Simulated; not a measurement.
CaMgF4 on the sites of the fluorite structure (relaxed group P4/mmm) was relaxed with 3 functionals in a PAW code, cell and atoms free, the symmetry of the start kept (meshes: PBE 6×6×4, r2SCAN 6×6×4, PBEsol 6×6×4). All values are calculated for a non-magnetic cell, which may be hypothetical.

The PBEsol result:
```
Mg F Ca
1.0
     3.65460    0.00000    0.00000
     0.00000    3.65460    0.00000
     0.00000    0.00000    5.24117
Mg F Ca
1 4 1
Cartesian
  0.0000 0.0000 0.0000
  0.0000 1.8273 4.0168
  0.0000 1.8273 1.2243
  1.8273 0.0000 1.2243
  1.8273 0.0000 4.0168
  1.8273 1.8273 2.6206
```

Space group P4/mmm (No. 123), tetragonal; conventional cell a = 3.655 Å, c = 5.241 Å, 11.67 Å³ an atom. Mg is surrounded by 8 F at 2.20 Å; F is surrounded by 2 Mg at 2.20 Å and 2 Ca at 2.30 Å; Ca is surrounded by 8 F at 2.30 Å.

**Question.** How does the cell change with PBE?

**Answer.** a = 3.708 Å, c = 5.316 Å; the volume differs by +4.4 % from PBEsol's. Around Mg lie 8 F at 2.23 Å; around F lie 2 Mg at 2.23 Å and 2 Ca at 2.33 Å; around Ca lie 8 F at 2.33 Å.

**Question.** What lattice does r2SCAN give?

**Answer.** a = 3.654 Å, c = 5.249 Å; the volume differs by +0.1 % from PBEsol's. Around Mg lie 8 F at 2.20 Å; around F lie 2 Mg at 2.20 Å and 2 Ca at 2.30 Å; around Ca lie 8 F at 2.30 Å.

**Question.** Held at the r2SCAN cell, what mean stress does PBE find, and does its sign point to its own minimum?

**Answer.** Yes. PBE +4.08 GPa, and its relaxed volume is +4.3 % from r2SCAN's. Compression counts positive, so a positive stress asks for a larger cell.

Wall-clock times with 6 atoms in the input: PBE band structure, 4.5 s; PBE relaxation, 7.7 s; PBEsol relaxation, 8.6 s; r2SCAN relaxation, 15 s. They ran on 2 threads of AMD EPYC 7R13 (Zen 3). Launch command: `dft run input.yaml --threads 2 --pin off --max-ram 20275MiB --backend cpu --events-out ev --progress --plain --runs-dir out`. This isn't a like-for-like benchmark. The hosts were shared with other jobs. The program was a development build.
